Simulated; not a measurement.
Level of theory: DFT PBE, scalar-relativistic, plane waves, PAW. Settings: cutoff 420 eV, Γ-centred meshes spaced at most about 0.3 Å⁻¹, and about 0.25 Å⁻¹ or finer for metals (2π included), Gaussian smearing. No spin polarisation.

All energies are static (0 K, no zero-point motion).

Compare these two cells of LaHg2H2, each relaxed at this level.

1. Space group P4/mmm (No. 123), tetragonal, a = 4.660 Å, c = 6.516 Å. Around La lie 4 H at 2.33 Å and 6 Hg at 3.26–3.30 Å; around Hg on its first site lie 4 H at 2.33 Å and 4 La at 3.30 Å; Hg on its second site has 2 La at 3.26 Å; H is surrounded by 2 Hg at 2.33 Å and 2 La at 2.33 Å.

2. Space group I4/mmm (No. 139), tetragonal, a = 4.249 Å, c = 10.761 Å. Around La lie 8 H at 3.03 Å and 8 Hg at 3.43 Å; around Hg lie 4 Hg at 3.00 Å, 4 H at 3.12 Å, 4 La at 3.43 Å and 4 H at 3.75 Å; H is surrounded by 1 H at 0.80 Å, 4 La at 3.03 Å, 4 Hg at 3.12 Å and 4 Hg at 3.75 Å.

Problem. Which is lower in energy, and by how much?

Solution. Cell 2 is lower, by 98 meV/atom. Cell 1 has space group P4/mmm (No. 123), 28.3 Å³/atom and no gap on its mesh; cell 2 has space group I4/mmm (No. 139), 19.4 Å³/atom and no gap. Counting H atoms around Hg and La (those within 1.25 times the shortest such distance or 1.15 times the sum of covalent radii; a plus sign parts nearer from farther groups; the shortest distance is added where it is long for a bond; a slash parts the counts of unlike sites), cell 1 has La 4, Hg 4/8 from 4.0 Å and cell 2 has La 8, Hg 4+4 from 3.1 Å. Cell 2 holds H–H pairs (shortest 0.80 Å); in cell 1 the shortest H–H distance is 3.30 Å. The denser one is the lower, and pressure would at first widen the difference. Both come from invented guesses.

These runs have no spin–orbit coupling, which can matter for Hg. With hydrogen, zero-point motion can shift such differences by 10 meV/atom or more. Cells relaxed within their symmetry can be saddle points.
